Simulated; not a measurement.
# LuP: a single-point run

Aim: a sound single-point run of LuP. The structure is shown as the input types it. The cell is built on a prototype (zincblende) and needn't be the phase found in nature.

Method: density functional or hybrid calculation with the settings of its input, plane waves (as first typed).

7 further runs of the same task are left out: 5 for a known fault of the program, 2 that didn't finish.

### Step 1. The system as given

It takes space group F-43m (No. 216, cubic). The conventional cell has a = 6.137 Å, b = 6.137 Å, c = 6.137 Å, α = 90.00°, β = 90.00°, γ = 90.00°. Around Lu (site symmetry -43m) lie 4 P at 2.66 Å. Around P (site symmetry -43m) lie 4 Lu at 2.66 Å.

Coordinates:

```xyz
2
Lattice="0.0000 3.0687 3.0687 3.0687 0.0000 3.0687 3.0687 3.0687 0.0000" Properties=species:S:1:pos:R:3 pbc="T T T"
Lu    0.0000    0.0000    0.0000
P     1.5344    1.5344    1.5344
```

### Step 2. The calculation

Contents of input.yaml:

```yaml
crystal:
  lattice:
    - [0.0, 3.068748204, 3.068748204]
    - [3.068748204, 0.0, 3.068748204]
    - [3.068748204, 3.068748204, 0.0]
  atoms:
    - { symbol: Lu, position: [0.0, 0.0, 0.0] }
    - { symbol: P, position: [0.25, 0.25, 0.25] }
kpoints:
  mp_grid: { grid: [6, 6, 6] }
hamiltonian:
  xc: pbe
scf:
  occupations: { method: fixed }
  n_extra_bands: 4
  max_iter: 56
output:
  forces: true
  stress: true
  eigenvalues: true
basis:
  ecutwfc: 40
```

The run is started by

```bash
$ dft run input.yaml --threads 4 --pin off --max-ram 3686MiB --backend cpu --events-out ev --progress --plain --runs-dir out
```

**Question.** How will this run end, and is anything wrong with its input?

The program finished normally, with warnings (band overlap at count, cutoff below recommended, metallic iterate). It gives a pressure of -3465 GPa, which is large.

In the input, basis.ecutwfc is 40. With so few plane waves the basis is incomplete by a wide margin. The potentials' recommended cutoff is 420 eV.

The test: delete basis.ecutwfc (the default then holds).

Of two timed runs behind this (inputs of 2 atoms), the shorter needed 0.34 s of wall time and the longer 0.55 s, on 4 threads (processor not recorded). For example: PBE single point, 0.55 s. The program was a development build.
